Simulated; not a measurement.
Computed with DFT PBE, scalar-relativistic, plane waves, PAW. Settings: cutoff 420 eV, Γ-centred meshes spaced at most about 0.3 Å⁻¹, and about 0.25 Å⁻¹ or finer for metals (2π included), Gaussian smearing. No spin polarisation.

All energies are static (0 K, no zero-point motion).

Two forms of YbPb₅ were relaxed alike.

A.

```yaml
crystal:
  lattice:
    - [3.65289, 0.00000, 0.00000]
    - [0.00000, 3.65289, 0.00000]
    - [0.00000, 0.00000, 14.11217]
  atoms:
    - { symbol: Yb, position: [0.50000, 0.50000, 0.00000] }
    - { symbol: Pb, position: [0.50000, 0.50000, 0.32686] }
    - { symbol: Pb, position: [0.50000, 0.50000, 0.67314] }
    - { symbol: Pb, position: [0.00000, 0.00000, 0.15942] }
    - { symbol: Pb, position: [0.00000, 0.00000, 0.84058] }
    - { symbol: Pb, position: [0.00000, 0.00000, 0.50000] }
```

B.

```yaml
crystal:
  lattice:
    - [0.00000, 4.63346, 4.63346]
    - [4.63346, 0.00000, 4.63346]
    - [4.63346, 4.63346, 0.00000]
  atoms:
    - { symbol: Yb, position: [0.00000, 0.00000, 0.00000] }
    - { symbol: Pb, position: [0.37430, 0.37430, 0.87710] }
    - { symbol: Pb, position: [0.87710, 0.37430, 0.37430] }
    - { symbol: Pb, position: [0.75000, 0.75000, 0.75000] }
    - { symbol: Pb, position: [0.37430, 0.37430, 0.37430] }
    - { symbol: Pb, position: [0.37430, 0.87710, 0.37430] }
```

Problem. Which would you expect to be lower, and how large is the difference?

Solution. A is lower, by 67 meV/atom. A has space group P4/mmm (No. 123), 31.4 Å³/atom and no gap on its mesh; B has space group F-43m (No. 216), 33.2 Å³/atom and no gap. Counting all near atoms (those within 1.25 times the shortest distance at each site; a plus sign parts nearer from farther groups; a slash parts the counts of unlike sites), A has Yb 12, Pb 12 and B has Yb 16, Pb 6+6/16. The denser one is the lower, and pressure would at first widen the difference. Both come from invented guesses.

These runs have no spin–orbit coupling, which can matter for Pb. The 4f shell of Yb is treated without a Hubbard U. Cells relaxed within their symmetry can be saddle points.
